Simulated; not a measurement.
Computed with an electronic-structure code, DFT PBE, scalar-relativistic, plane waves, PAW. All cells share a 420 eV cutoff and Γ-centred k meshes spaced at most about 0.3 Å⁻¹ (about 0.25 or finer for metals, 2π included). Spin is collinear.

These are static total energies at zero pressure.

Compare these two cells of ZrCl5, each relaxed at this level.

A. (parallel moments up to 0.9 μB) Space group P-43m (No. 215), cubic, a = 6.824 Å. Zr is surrounded by 4 Cl at 2.33 Å; Cl on a site of symmetry 3m is surrounded by 1 Zr at 2.33 Å and 1 Cl at 3.58 Å; around Cl on a site of symmetry -43m lie 4 Cl at 3.58 Å (long against the sum of covalent radii).

B. (parallel moments up to 0.8 μB) Space group P-6m2 (No. 187), hexagonal, a = 8.167 Å, c = 5.140 Å. Around Zr lie 3 Cl at 2.34 Å and 2 Cl at 2.57 Å; Cl on a site of symmetry mm2 is surrounded by 1 Zr at 2.34 Å and 4 Cl at 3.47–3.50 Å; around Cl on a site of symmetry -6m2 lie 2 Zr at 2.57 Å; around Cl on a second site of symmetry -6m2 lie 6 Cl at 3.50 Å (long against the sum of covalent radii).

Task: Which is lower in energy, and by how much?

Result: They are level within the accuracy (3 meV/atom apart, with A the lower in these runs). A has space group P-43m (No. 215), 53.0 Å³/atom and no gap on its mesh; B has space group P-6m2 (No. 187), 49.5 Å³/atom and a gap of 0.14 eV. Counting Cl atoms around Zr (those within 1.25 times the shortest such distance or 1.15 times the sum of covalent radii, 1.27 where that leaves under three; a plus sign parts nearer from farther groups), A has Zr 4 and B has Zr 3+2. Both come from invented guesses.

The k mesh leaves some 4 meV/atom of noise in the energy of each metallic cell. Weakly bound directions are ill-defined at this level, which has no dispersion term (P-43m, P-6m2), and this can change margins and order among such cells. Kohn–Sham gaps at this level usually fall short of measured ones. The magnetic state reached may not be the lowest. Cells relaxed within their symmetry can be saddle points. Some candidate types were left out of the draw beforehand, so a known form may be missing.
